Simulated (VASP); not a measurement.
# SiGe (R-3m) in VASP: settings compared

One crystal, SiGe, is run at these levels: PBE+D3(BJ), PBEsol; tasks: relaxation of cell and atoms.

Program: VASP 6.6.1. These are calculated values, not measurements. Logs are shortened: lines on timing, memory, paths and dates and some standing lists are left out, and cuts for length are marked.

## (1) Starting point

The structure is trigonal, space group R-3m (No. 166). Conventional cell: a = 3.921 Å, b = 3.921 Å, c = 19.207 Å, α = 90.00°, β = 90.00°, γ = 120.00°. Ge (site symmetry 3m) is surrounded by 1 Si at 2.40 Å and 3 Ge at 2.40 Å. Si (site symmetry 3m) has 1 Ge at 2.40 Å and 3 Si at 2.40 Å as nearest neighbours.

The cell comes from a database or a generator and needn't be the stable form of this composition.

## (2) Relaxation of cell and atoms, PBE+D3(BJ)

INCAR reads:

```
SYSTEM = SiGe
PREC = Accurate
ENCUT = 600
EDIFF = 1E-7
ISMEAR = 0
SIGMA = 0.02
LREAL = .FALSE.
LASPH = .TRUE.
NELM = 100
ALGO = Normal
ISIF = 3
LWAVE = .FALSE.
LCHARG = .FALSE.
GGA = PE
IVDW = 12
IBRION = 2
NSW = 90
EDIFFG = -0.005
```

KPOINTS reads:

```
regular mesh
0
G
  12 12 12
  0 0 0
```

POSCAR reads:

```
SiGe
1.0
    0.0000000000      2.7722500000      2.7722500000
    2.7722500000      0.0000000000      2.7722500000
    5.5445000000      5.5445000000      0.0000000000
Ge Si
2 2
Direct
    0.0000000000      0.0000000000      0.0000000000
    0.2500000000      0.2500000000      0.1250000000
    0.0000000000      0.0000000000      0.5000000000
    0.2500000000      0.2500000000      0.6250000000
```

Potentials or basis: VASP PAW PBE potentials, release 64 (Ge_d, Si).

On the command line:

```bash
$ cat potpaw_PBE.64/Ge_d/POTCAR potpaw_PBE.64/Si/POTCAR > POTCAR
$ mpirun -np 1 vasp_std > vasp.out
```

OUTCAR:

```text
SYSTEM = SiGe
   PREC = Accurate
   ENCUT = 600
   EDIFF = 1E-7
   ISMEAR = 0
   LREAL = .FALSE.
   LASPH = .TRUE.
   NELM = 100
   ISIF = 3
   GGA = PE
   IVDW = 12
   IBRION = 2
   NSW = 90
   EDIFFG = -0.005
 IVDW          = 12

 ion  position               nearest neighbor table
   1  0.000  0.000  0.000-   2 2.40   4 2.40   2 2.40   2 2.40
   2  0.250  0.250  0.125-   1 2.40   1 2.40   1 2.40   3 2.40
   3  0.000  0.000  0.500-   2 2.40   4 2.40   4 2.40   4 2.40
   4  0.250  0.250  0.625-   3 2.40   3 2.40   1 2.40   3 2.40

  LATTYP: Found a trigonal (rhomboedric) cell.
 ALAT       =     6.7905979394
 COS(alpha) =     0.8333333333

  Lattice vectors:

 A1 = (   5.5445000000,   2.7722500000,  -2.7722500000)
 A2 = (   2.7722500000,   2.7722500000,  -5.5445000000)
 A3 = (   2.7722500000,   5.5445000000,  -2.7722500000)

Analysis of symmetry for initial positions (statically):
=====================================================================
 Subroutine PRICEL returns:
 Original cell was already a primitive cell.

 Routine SETGRP: Setting up the symmetry group for a
 trigonal (rhombohedral) supercell.

 Subroutine GETGRP returns: Found 12 space group operations
 (whereof  6 operations were pure point group operations)
 out of a pool of 12 trial point group operations.

The static configuration has the point symmetry C_3v.
 The point group associated with its full space group is D_3d.

Analysis of symmetry for dynamics (positions and initial velocities):
=====================================================================
 Subroutine PRICEL returns:
 Original cell was already a primitive cell.

 Routine SETGRP: Setting up the symmetry group for a
 trigonal (rhombohedral) supercell.

 Subroutine GETGRP returns: Found 12 space group operations
 (whereof  6 operations were pure point group operations)
 out of a pool of 12 trial point group operations.

The dynamic configuration has the point symmetry C_3v.
 The point group associated with its full space group is D_3d.

 Subroutine INISYM returns: Found 12 space group operations
 (whereof  6 operations are pure point group operations),
 and found     1 'primitive' translations

----------------------------------------------------------------------------------------

                                     Primitive cell

  volume of cell :      85.2231

  direct lattice vectors                    reciprocal lattice vectors
     0.000000000  2.772250000  2.772250000    -0.180358914  0.180358914  0.180358914
     2.772250000  0.000000000  2.772250000     0.180358914 -0.180358914  0.180358914
     5.544500000  5.544500000  0.000000000     0.090179457  0.090179457 -0.090179457

  length of vectors
     3.920553548  3.920553548  7.841107097     0.312390803  0.312390803  0.156195402

  position of ions in fractional coordinates (direct lattice)
     0.000000000  0.000000000  0.000000000
     0.250000000  0.250000000  0.125000000
     0.000000000  0.000000000  0.500000000
     0.250000000  0.250000000  0.625000000

  ion indices of the primitive-cell ions
   primitive index   ion index
                 1           1
                 2           2
                 3           3
                 4           4

----------------------------------------------------------------------------------------

 KPOINTS: regular mesh

Automatic generation of k-mesh.
 Grid dimensions read from file:
 generate k-points for:   12   12   12

 Generating k-lattice:

  Cartesian coordinates                     Fractional coordinates (reciprocal lattice)
    -0.015029910  0.015029910  0.015029910     0.083333333  0.000000000  0.000000000
     0.015029910 -0.015029910  0.015029910     0.000000000  0.083333333  0.000000000
     0.007514955  0.007514955 -0.007514955     0.000000000  0.000000000  0.083333333

  Length of vectors
     0.026032567  0.026032567  0.013016283

  Shift w.r.t. Gamma in fractional coordinates (k-lattice)
     0.000000000  0.000000000  0.000000000

 Subroutine IBZKPT returns following result:
 ===========================================

 Found    189 irreducible k-points:

 Following reciprocal coordinates:
            Coordinates               Weight
  0.000000  0.000000  0.000000      1.000000
  0.083333  0.000000  0.000000      6.000000
  0.166667  0.000000  0.000000      6.000000
  0.250000  0.000000  0.000000      6.000000
  0.333333  0.000000  0.000000      6.000000
  0.416667  0.000000  0.000000      6.000000
[... 16 lines left out ...]
  0.500000  0.166667  0.000000     12.000000
 -0.416667  0.166667  0.000000     12.000000
 [... further k-points ...]
   k-points           NKPTS =    189   k-points in BZ     NKDIM =    189   number of bands    NBANDS=     22
   number of dos      NEDOS =    301   number of ions     NIONS =      4
   total plane-waves  NPLWV =  65536
   dimension x,y,z NGX =    32 NGY =   32 NGZ =   64
   dimension x,y,z NGXF=    64 NGYF=   64 NGZF=  128
   ions per type =               2   2
   NGX,Y,Z   is equivalent  to a cutoff of  13.57, 13.57, 13.57 a.u.
   NGXF,Y,Z  is equivalent  to a cutoff of  27.14, 27.14, 27.14 a.u.
 SYSTEM =  SiGe
   PREC   = accura    normal or accurate (medium, high low for compatibility)
   ISTART =      0    job   : 0-new  1-cont  2-samecut
   ICHARG =      2    charge: 1-file 2-atom 10-const
   ISPIN  =      1    spin polarized calculation?
   LNONCOLLINEAR =      F non collinear calculations
   LSORBIT =      F    spin-orbit coupling
   LASPH  =      T    aspherical Exc in radial PAW
   ENCUT  =  600.0 eV  44.10 Ry    6.64 a.u.   7.83  7.83 15.66*2*pi/ulx,y,z
   NELM   =    100;   NELMIN=  2; NELMDL= -5     # of ELM steps
   EDIFF  = 0.1E-06   stopping-criterion for ELM
   LREAL  =      F    real-space projection
   EDIFFG = -.5E-02   stopping-criterion for IOM
   NSW    =     90    number of steps for IOM
   IBRION =      2    ionic relax: 0-MD 1-quasi-New 2-CG
   NFREE  =      1    steps in history (QN), initial steepest desc. (CG)
   ISIF   =      3    stress and relaxation
   ISYM   =      2    0-nonsym 1-usesym 2-fastsym
   POTIM  = 0.5000    time-step for ionic-motion
   TEBEG  =    0.0;   TEEND  =   0.0 temperature during run
   PSTRESS=    0.0 pullay stress
   NELECT =      36.0000    total number of electrons
   NUPDOWN=      -1.0000    fix difference up-down
   EMIN   =  10.00;   EMAX   =-10.00  energy-range for DOS
   EFERMI =   0.00;   METHOD = LEGACY
   ISMEAR =     0;   SIGMA  =   0.02  broadening in eV -4-tet -1-fermi 0-gaus
   EFERMI_NEDOS =   21; number of points for ismear=-14 and -15
   IALGO  =     38    algorithm
   IMIX   =      4    mixing-type and parameters
     AMIX     =   0.40;   BMIX     =  1.00
     AMIX_MAG =   1.60;   BMIX_MAG =  1.00
  volume/ion in A,a.u.               =      21.31       143.78
  Fermi-wavevector in a.u.,A,eV,Ry     =   1.228353  2.321251 20.529173  1.508852
  Thomas-Fermi vector in A             =   2.363282
   LORBIT       =      0    0 simple, 1 ext, 2 COOP (PROOUT), +10 PAW based schemes
   GGA     = PE    functional components
   LHFCALC =     F    Hartree Fock is set to
   AEXX    =    0.0000 exact exchange contribution
   IVDW    =    12    specifies the selected vdW correction
   LEPSILON=     F    determine dielectric tensor
   LRPA    =     F    only Hartree local field effects (RPA)
 conjugate gradient relaxation of ions
 non-spin polarized calculation
 Gauss-broadening in eV      SIGMA  =   0.02
  energy-cutoff  :      600.00
  volume of cell :       85.22
 maximum number of plane-waves:      2866
   NGX = 15   NGY = 15   NGZ = 31

--------------------------------------- Ionic step        1  -------------------------------------------

 number of electron      35.9999981 magnetization

 Free energy of the ion-electron system (eV)
  ---------------------------------------------------
  ext. energy  EPLUGINS =         0.00000000
  ---------------------------------------------------
  free energy    TOTEN  =       -19.74994397 eV

  energy without entropy =      -19.74994397  energy(sigma->0) =      -19.74994397

------------------------ aborting loop because EDIFF is reached ----------------------------------------

 Edisp (eV)   -1.22375

 E8    (eV) :    -0.5281

  FORCE on cell =-STRESS in cart. coord.  units (eV):
  Direction    XX          YY          ZZ          XY          YZ          ZX
  --------------------------------------------------------------------------------------
  -------------------------------------------------------------------------------------
  Total       0.20790     0.20790     0.20790    -0.04935     0.04935     0.04935
  in kB       3.90854     3.90854     3.90854    -0.92781     0.92781     0.92781
  external pressure =        3.91 kB  Pullay stress =        0.00 kB

 VOLUME and BASIS-vectors are now :
 -----------------------------------------------------------------------------
  energy-cutoff  :      600.00
  volume of cell :       85.22
      direct lattice vectors                 reciprocal lattice vectors
     0.000000000  2.772250000  2.772250000    -0.180358914  0.180358914  0.180358914
     2.772250000  0.000000000  2.772250000     0.180358914 -0.180358914  0.180358914
     5.544500000  5.544500000  0.000000000     0.090179457  0.090179457 -0.090179457
[... 253 lines left out ...]
 POSITION                                       TOTAL-FORCE (eV/Angst)
 -----------------------------------------------------------------------------------
      5.52970      5.52970      0.01908         0.003740      0.003740     -0.003740
      1.40671      1.40671      1.36768        -0.003740     -0.003740      0.003740
      5.56686      5.56686      5.53070         0.002523      0.002523     -0.002523
      4.14394      4.14394      1.40484        -0.002523     -0.002523      0.002523
 -----------------------------------------------------------------------------------
    total drift:                                0.000000      0.000000      0.000000

  FREE ENERGIE OF THE ION-ELECTRON SYSTEM (eV)
  ---------------------------------------------------
  free  energy   TOTEN  =       -21.0018021598 eV

  energy  without entropy=      -21.0018021598  energy(sigma->0) =      -21.00180216

--------------------------------------- Ionic step        8  -------------------------------------------

 number of electron      36.0000007 magnetization

 Free energy of the ion-electron system (eV)
  ---------------------------------------------------
  ext. energy  EPLUGINS =         0.00000000
  ---------------------------------------------------
  free energy    TOTEN  =       -19.78256970 eV

  energy without entropy =      -19.78256970  energy(sigma->0) =      -19.78256970

 E-fermi :   5.6567     XC(G=0):  -9.6817

 val. band max:        5.4937628322   @ k =   0.0000   0.0000   0.0000
 cond. band min:       5.9002188454   @ k =   0.4167   0.4167   0.0000
 fundamental gap:      0.4064560132
 Fermi energy:         5.6566616907

 k-point     1 :       0.0000    0.0000    0.0000
  band No.  band energies     occupation
      1     -19.1320      2.00000
      2     -19.1320      2.00000
      3     -19.0498      2.00000
      4     -19.0498      2.00000
      5     -18.9767      2.00000
      6     -18.9729      2.00000
[... 14 lines left out ...]
     21       7.7693      0.00000
     22       7.7693      0.00000
[... 552 lines left out ...]
  band No.  band energies     occupation
      1     -19.1576      2.00000
      2     -19.0859      2.00000
      3     -19.0589      2.00000
      4     -19.0107      2.00000
      5     -18.9737      2.00000
      6     -18.9309      2.00000
[... 14 lines left out ...]
     21       7.8780      0.00000
     22       9.3460      0.00000

 [... further k-points ...]

------------------------ aborting loop because EDIFF is reached ----------------------------------------

 Edisp (eV)   -1.21924

 E8    (eV) :    -0.5262

  FORCE on cell =-STRESS in cart. coord.  units (eV):
  Direction    XX          YY          ZZ          XY          YZ          ZX
  --------------------------------------------------------------------------------------
  -------------------------------------------------------------------------------------
  Total       0.00182     0.00182     0.00182     0.01355    -0.01355    -0.01355
  in kB       0.03405     0.03405     0.03405     0.25407    -0.25407    -0.25407
  external pressure =        0.03 kB  Pullay stress =        0.00 kB

 VOLUME and BASIS-vectors are now :
 -----------------------------------------------------------------------------
  energy-cutoff  :      600.00
  volume of cell :       85.45
      direct lattice vectors                 reciprocal lattice vectors
     0.000000000  2.774600077  2.774600077    -0.180197360  0.180214942  0.180197360
     2.774600077  0.000000000  2.774600077     0.180214942 -0.180197360  0.180197360
     5.549741666  5.549741666 -0.000541512     0.090089888  0.090089888 -0.090089888

 POSITION                                       TOTAL-FORCE (eV/Angst)
 -----------------------------------------------------------------------------------
      5.53038      5.53038      0.01882         0.000477      0.000477     -0.000477
      1.40673      1.40673      1.36787        -0.000477     -0.000477      0.000477
      5.56753      5.56753      5.53087        -0.001525     -0.001525      0.001525
      4.14418      4.14418      1.40502         0.001525      0.001525     -0.001525
 -----------------------------------------------------------------------------------
    total drift:                                0.000000      0.000000     -0.000000

  FREE ENERGIE OF THE ION-ELECTRON SYSTEM (eV)
  ---------------------------------------------------
  free  energy   TOTEN  =       -21.0018070122 eV

  energy  without entropy=      -21.0018070122  energy(sigma->0) =      -21.00180701

 reached required accuracy - stopping structural energy minimisation
```

Run time: 18 min. Hardware: 1 thread of Intel Xeon Platinum 8488C (Sapphire Rapids), shared host; peak memory 0.54 GiB.

What came out:

- Free energy: -21.0018 eV
- Relaxed volume: 21.36 Å³/atom
- Relaxed cell: a = 3.924 Å, b = 3.924 Å, c = 7.849 Å, α = 60.00°, β = 60.00°, γ = 60.00°
- Space group after relaxing (to 0.05 Å): R-3m (No. 166)
- Energy gained by relaxing: 7.0 meV/atom
- Ionic steps: 8
- Pressure after relaxing: 0.0 GPa
- Band gap on the k mesh: 0.41 eV, indirect (least direct gap 0.50 eV)
- Dispersion energy per atom: -0.305 eV

Forces in eV/Å, atoms in the order of the input:
```
Ge   0.000  0.000  0.000
Ge   0.000  0.000  0.000
Si  -0.002 -0.002  0.002
Si   0.002  0.002 -0.002
```

Step by step:
| step | energy change (eV) | largest force (eV/Å) | pressure (GPa) | volume (Å³) |
| --- | --- | --- | --- | --- |
| 1 | 0.0000 | 0.4566 | 0.39 | 85.22 |
| 2 | -0.0241 | 0.1677 | -0.28 | 85.87 |
| 3 | -0.0263 | 0.0739 | -0.57 | 86.13 |
| 4 | -0.0276 | 0.0728 | 0.20 | 85.19 |
| 5 | -0.0281 | 0.0239 | -0.04 | 85.50 |
| 6 | -0.0281 | 0.0219 | -0.05 | 85.52 |
| 7 | -0.0281 | 0.0065 | 0.02 | 85.43 |
| 8 | -0.0281 | 0.0026 | 0.00 | 85.45 |

Final structure:
```yaml
crystal:
  lattice:
    - [0.00000, 2.77460, 2.77460]
    - [2.77460, 0.00000, 2.77460]
    - [5.54974, 5.54974, -0.00054]
  atoms:
    - { symbol: Ge, position: [0.00349, 0.00349, 0.99477] }
    - { symbol: Ge, position: [0.24651, 0.24651, 0.13023] }
    - { symbol: Si, position: [0.99675, 0.99675, 0.50488] }
    - { symbol: Si, position: [0.25325, 0.25325, 0.62012] }
```

Levels at points of the mesh, in eV from the valence-band top:
```tsv
k point	band 14	band 15	band 16	band 17	band 18	band 19	band 20	band 21	band 22
(0.00, 0.00, 0.00)	-1.55	-1.55	-0.14	0.00	0.00	0.50	1.64	2.28	2.28
(0.50, 0.00, 0.00)	-7.34	-3.13	-3.09	-1.44	-1.38	0.54	0.60	0.72	3.38
(0.00, 0.00, 0.50)	-4.19	-1.32	-1.32	-0.59	-0.59	1.16	1.36	2.97	2.97
(0.50, 0.00, 0.50)	-6.88	-3.83	-3.71	-2.67	-2.19	0.96	1.79	4.08	4.52
```

A k mesh can miss the band edges. Expect the measured gap to be larger: semilocal functionals such as PBE lack the derivative discontinuity.

## (3) Relaxation of cell and atoms, PBEsol

INCAR: that of step 2 with these lines changed.

```diff
@@ -2,3 +2,3 @@
 PREC = Accurate
-ENCUT = 600
+ENCUT = 300
 EDIFF = 1E-7
@@ -13,4 +13,3 @@
 LCHARG = .FALSE.
-GGA = PE
-IVDW = 12
+GGA = PS
 IBRION = 2
```

KPOINTS is that of step 2.

POSCAR is that of step 2.

Potentials or basis: VASP PAW PBE potentials, release 64 (Ge_d, Si).

On the command line:

```bash
$ cat potpaw_PBE.64/Ge_d/POTCAR potpaw_PBE.64/Si/POTCAR > POTCAR
$ mpirun -np 1 vasp_std > vasp.out
```

It took 7.2 min on 1 thread of Intel Xeon Platinum 8488C (Sapphire Rapids), shared host; peak memory 0.27 GiB.

The run converged, but a check on its numbers failed (symmetry, net force, bounds or a known fault of this set-up), so they aren't taken as properties of the crystal.

Caveat: the cutoff lies under the usual one of these potentials, so the numbers hold a large basis-set error; the PAW data sets were made with another functional, which shifts forces and pressure a little.

## (4) Relaxation of cell and atoms, PBEsol

INCAR: that of step 3 with these lines changed.

```diff
@@ -2,3 +2,3 @@
 PREC = Accurate
-ENCUT = 300
+ENCUT = 600
 EDIFF = 1E-7
```

KPOINTS reads:

```
regular mesh
0
G
  6 6 4
  0 0 0
```

POSCAR is that of step 3.

On the command line:

```bash
$ cat potpaw_PBE.64/Ge_d/POTCAR potpaw_PBE.64/Si/POTCAR > POTCAR
$ mpirun -np 1 vasp_std > vasp.out
```

Wall time 4.2 min (1 thread of Intel Xeon Platinum 8488C (Sapphire Rapids), shared host); peak memory 0.29 GiB.

Results (log left out):

```yaml
Free_energy: -21.2723 eV
Relaxed_volume: 21.31 Å³/atom
Relaxed_cell: a = 3.924 Å, b = 3.924 Å, c = 7.836 Å, α = 59.95°, β = 59.95°, γ = 60.00°
Space_group_after_relaxing_to_0.05_Å: R-3m (No. 166)
Energy_gained_by_relaxing: 5.5 meV/atom
Ionic_steps: 8
Pressure_after_relaxing: 0.0 GPa
Largest_force_after_relaxing: 0.003 eV/Å
Band_gap_on_the_k_mesh: 0.45 eV, direct
```

Forces in eV/Å, atoms in the order of the input:
```
Ge  -0.002 -0.002  0.002
Ge   0.002  0.002 -0.002
Si  -0.001 -0.001  0.001
Si   0.001  0.001 -0.001
```

Step by step:
```tsv
step	energy change (eV)	largest force (eV/Å)	pressure (GPa)	volume (Å³)
1	0.0000	0.4026	0.12	85.22
2	-0.0191	0.1681	-0.11	85.42
3	-0.0214	0.0807	-0.23	85.52
4	-0.0216	0.0774	0.14	85.12
5	-0.0221	0.0095	-0.03	85.30
6	-0.0221	0.0084	-0.05	85.30
7	-0.0221	0.0018	0.04	85.23
8	-0.0221	0.0031	0.01	85.25
```

Final structure:
```yaml
crystal:
  lattice:
    - [0.00000, 2.77451, 2.77451]
    - [2.77451, 0.00000, 2.77451]
    - [5.54123, 5.54123, 0.00779]
  atoms:
    - { symbol: Ge, position: [0.00298, 0.00298, 0.99552] }
    - { symbol: Ge, position: [0.24702, 0.24702, 0.12948] }
    - { symbol: Si, position: [0.99701, 0.99701, 0.50449] }
    - { symbol: Si, position: [0.25299, 0.25299, 0.62051] }
```

Levels at points of the mesh, in eV from the valence-band top:
| k point | band 15 | band 16 | band 17 | band 18 | band 19 | band 20 | band 21 | band 22 |
| --- | --- | --- | --- | --- | --- | --- | --- | --- |
| (0.00, 0.00, 0.00) | -1.52 | -0.09 | 0.00 | 0.00 | 0.45 | 1.66 | 2.28 | 2.28 |
| (0.50, 0.00, 0.00) | -3.13 | -3.08 | -1.41 | -1.37 | 0.45 | 0.53 | 0.70 | 3.36 |
| (0.00, 0.00, 0.50) | -1.26 | -1.26 | -0.62 | -0.62 | 1.15 | 1.27 | 2.98 | 2.98 |
| (0.50, 0.00, 0.50) | -3.85 | -3.72 | -2.63 | -2.23 | 0.92 | 1.70 | 4.07 | 4.52 |

Caveat: the PAW data sets were made with another functional, which shifts forces and pressure a little. A k mesh can miss the band edges.
